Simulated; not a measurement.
This TiSi₃N₄ structure is the end of a relaxation. The cell was found from a structure generator's guess, not taken from experiment.

Theory: DFT PBE, scalar-relativistic, plane waves, PAW. Cutoff 420 eV, Γ-centred mesh, Gaussian smearing, collinear spin.

```xyz
8
Lattice="-2.1016 2.1016 4.2019 2.1016 -2.1016 4.2019 2.1016 2.1016 -4.2019" Properties=species:S:1:pos:R:3 pbc="T T T"
Ti    0.0000    0.0000    4.2019
Si    0.0000    0.0000    0.0000
Si    0.0000    2.1016    2.1009
Si    2.1016    0.0000    2.1009
N     0.0000    0.0000    1.9371
N     2.1016    0.0000    0.0000
N     0.0000    0.0000    6.4667
N     0.0000    2.1016    0.0000
```

Energies over the elements count from the elements' standard structures at the same level (N₂ as a molecule), with no fitted energy shifts.

Question: What space group does it have?

Answer: I4/mmm (No. 139), with Ti and Si ordered on rock salt sites. Conventional cell: a = 4.203 Å, c = 8.404 Å. Around Ti lie 4 N at 2.10 Å, 2 N at 2.26 Å and 12 Si at 2.97 Å; Si on a site of symmetry 4/mmm is surrounded by 2 N at 1.94 Å, 4 N at 2.10 Å, 8 Si at 2.97 Å and 4 Ti at 2.97 Å; Si on a site of symmetry -4m2 has 6 N at 2.10–2.11 Å, 4 Ti at 2.97 Å and 8 Si at 2.97 Å; around N on a site of symmetry 4mm lie 1 Si at 1.94 Å, 4 Si at 2.11 Å and 1 Ti at 2.26 Å; 1 more site not described.

Question: What is its formation energy per atom?

Answer: −0.02 eV/atom. The formation energy is too near zero to say whether this cell lies below the elements.

Question: Is it a metal?

Answer: Yes, bands cross the Fermi level on the 12×12×12 mesh.

Question: Which magnetic moments does it keep?

Answer: 0.09 μB per atom net, the space between the atoms included; by site: Ti 0.4 μB.

The last run used collinear spin, a 12×12×12 mesh for its 8-atom cell and Gaussian smearing of 0.10 eV. The k mesh leaves some 4 meV/atom of noise in the energy of each metallic cell. The magnetic state reached may not be the lowest. Symmetry constrained the relaxation, so the result can be a saddle point. Another cell of TiSi3N4 relaxed alike but without spin, in Pm, lies 0.74 eV/atom lower, so this cell isn't the stable form at this level.

Wall times with 8 atoms in the input, where recorded: PBE single point, 24 s; PBE cell relaxation (3 runs), 2.7 to 7.2 min each. They ran on one thread of Arm Neoverse V2. Launch command: `dft run input.yaml --threads 1 --pin off --max-ram 2560MiB --backend cpu --events-out ev --progress --plain --runs-dir out`. The times give a sense of scale, and aren't a controlled comparison. The hosts were shared, so the times are rough. The program was a development build.
